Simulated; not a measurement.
All numbers below come from DFT PBE, scalar-relativistic, plane waves, PAW. Settings: cutoff 420 eV, Γ-centred meshes spaced at most about 0.3 Å⁻¹, and about 0.25 Å⁻¹ or finer for metals (2π included), Gaussian smearing. No spin polarisation.

Temperature and zero-point effects are left out.

Question: Which of these relaxed structures of TaIn4 is the lowest in energy?
A.

Space group Im-3m (No. 229). a = 6.568 Å, b = 6.568 Å, c = 6.568 Å, α = 90.00°, β = 90.00°, γ = 90.00°
```
atom  site  symmetry       x       y       z
  Ta    2a      m-3m  0.0000  0.0000  0.0000
  In    8c      .-3m  0.2500  0.7500  0.2500
```

B.

Space group P4/nmm:1 (No. 129). a = 3.545 Å, b = 3.545 Å, c = 19.957 Å, α = 90.00°, β = 90.00°, γ = 90.00°
```json
{"atom": "Ta", "site": "2c", "symmetry": "4mm", "x": "0.0000", "y": "0.5000", "z": "0.9679"}
{"atom": "In", "site": "2c", "symmetry": "4mm", "x": "0.0000", "y": "0.5000", "z": "0.5552"}
{"atom": "In", "site": "2c", "symmetry": "4mm", "x": "0.0000", "y": "0.5000", "z": "0.1176"}
{"atom": "In", "site": "2c", "symmetry": "4mm", "x": "0.0000", "y": "0.5000", "z": "0.7827"}
{"atom": "In", "site": "2c", "symmetry": "4mm", "x": "0.5000", "y": "0.0000", "z": "0.6700"}
```

Answer: B. The other, A, lies 57 meV/atom higher. Counting all near atoms (those within 1.25 times the shortest distance at each site; a plus sign parts nearer from farther groups; a slash parts the counts of unlike sites): B has Ta 9, In 12/13/9+4; A has Ta 8, In 2+6. Both come from invented guesses. Even the lowest of the cells shown lies +0.10 eV/atom against the elements.

These runs have no spin–orbit coupling, which can matter for Ta. Cells relaxed within their symmetry can be saddle points. Some types were kept out of the candidates beforehand, so the set may lack a known form.
